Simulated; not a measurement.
# Li2Se: a single-point run

Wanted: a converged single-point run for Li2Se, and a check of what comes out. The structure is shown as the input types it.

Program: an electronic-structure code. Level of theory: density functional or hybrid calculation with the settings of its input, plane waves (as first typed). These are calculated values, not measurements.

3 further runs of the same task are left out: 1 for a known fault of the program, 2 that didn't finish.

### Step 1. The structure to begin with

Symmetry: Fm-3m, No. 225, cubic system. Conventional cell: a = 5.987 Å, b = 5.987 Å, c = 5.987 Å, α = 90.00°, β = 90.00°, γ = 90.00°. Se (site symmetry m-3m) has 8 Li at 2.59 Å as nearest neighbours. Li (site symmetry -43m) has 4 Se at 2.59 Å as nearest neighbours.

Structure file:

```xyz
3
Lattice="0.0000 2.9935 2.9935 2.9935 0.0000 2.9935 2.9935 2.9935 0.0000" Properties=species:S:1:pos:R:3 pbc="T T T"
Se    0.0000    0.0000    0.0000
Li    1.4968    1.4968    1.4968
Li    4.4903    4.4903    4.4903
```

### Step 2. The calculation

The input, input.yaml:

```yaml
crystal:
  lattice:
    - [0.0, 2.9935210596, 2.9935210596]
    - [2.9935210596, 0.0, 2.9935210596]
    - [2.9935210596, 2.9935210596, 0.0]
  atoms:
    - { symbol: Se, position: [0.0, 0.0, 0.0] }
    - { symbol: Li, position: [0.25, 0.25, 0.25] }
    - { symbol: Li, position: [0.75, 0.75, 0.75] }
kpoints:
  mp_grid: { grid: [6, 6, 6] }
hamiltonian:
  xc: pbe
scf:
  occupations: { method: fixed }
  n_extra_bands: 4
  convergence: { dr2_threshold: 0.01 }
  max_iter: 94
output:
  forces: true
  stress: true
  eigenvalues: true
```

On the command line:

```sh
$ dft run input.yaml --threads 4 --pin off --max-ram 3686MiB --backend cpu --events-out ev --progress --plain --runs-dir out
```

What happens when this is run?

The program finished normally, with warnings (force scf threshold loose, stress scf threshold loose). Its log warns: «scf.convergence.dr2_threshold = 1e-2 eV is looser than this run's default, which is 1e-7 eV or tighter. The error in the forces grows as the threshold's square root ...»

The threshold asked is loose, but the program put off the close and ended at dr2 = 1.3e-7, so little accuracy was lost here.

To check: delete scf.convergence.dr2_threshold (the default then holds).

Of two timed runs behind this (inputs of 3 atoms), the shorter took 1 s of wall time and the longer 1.3 s, on 4 threads (processor not recorded). Among them: PBE single point, 1.3 s. The program was a development build.
